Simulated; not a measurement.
Relaxing Al₃Te

Theory: DFT PBE, scalar-relativistic, plane waves, PAW. Cutoff 420 eV, Γ-centred k mesh, Gaussian smearing, no spin polarisation in the final step.

The start puts Al₃Te on the anti-BiF3 (D0_3) structure type (Fm-3m, No. 225), with Te in place of Bi, Al in place of F, at a guessed volume.

```xyz
4
Lattice="0.0000 3.5451 3.5451 3.5451 0.0000 3.5451 3.5451 3.5451 0.0000" Properties=species:S:1:pos:R:3 pbc="T T T"
Al    3.5451    3.5451    3.5451
Al    1.7726    1.7726    1.7726
Al    5.3177    5.3177    5.3177
Te    0.0000    0.0000    0.0000
```

Cell and atoms relax at zero pressure; the relaxation can't lower the symmetry of the start.

The zero of energy is the elements' standard structures at the same level; no fitted shifts are applied.

Task: Describe the relaxed structure.

Result: It keeps Fm-3m (No. 225). The result has the BiF3 (D0_3) structure. Conventional cell: a = 6.937 Å. Around Al on Wyckoff site b (1 atom of the primitive cell) lie 8 Al at 3.00 Å and 6 Te at 3.47 Å; Al on Wyckoff site c (2 atoms of the primitive cell) is coordinated by 4 Al at 3.00 Å, 4 Te at 3.00 Å and 6 Al at 3.47 Å; Te is coordinated by 8 Al at 3.00 Å and 6 Al at 3.47 Å.

```
Al Te
1.0
     0.00000    3.46838    3.46838
     3.46838    0.00000    3.46838
     3.46838    3.46838    0.00000
Al Te
3 1
Direct
  0.50000 0.50000 0.50000
  0.25000 0.25000 0.25000
  0.75000 0.75000 0.75000
  0.00000 0.00000 0.00000
```

Task: What are its volume, energy, density and gap?

Result: The volume per atom is 20.86 Å³ and the density is 4.15 g/cm³. The energy over the elements is 0.30 eV/atom. The gap on the 12×12×12 mesh is 0 eV (a metal).

The final run used a 12×12×12 mesh on its 4-atom cell and 0.10 eV smearing. For metals, differences of a few meV/atom aren't resolved. Spin–orbit coupling is left out. A structure relaxed within its symmetry needn't be a true minimum. The steps took of the order of 40 core-seconds in all.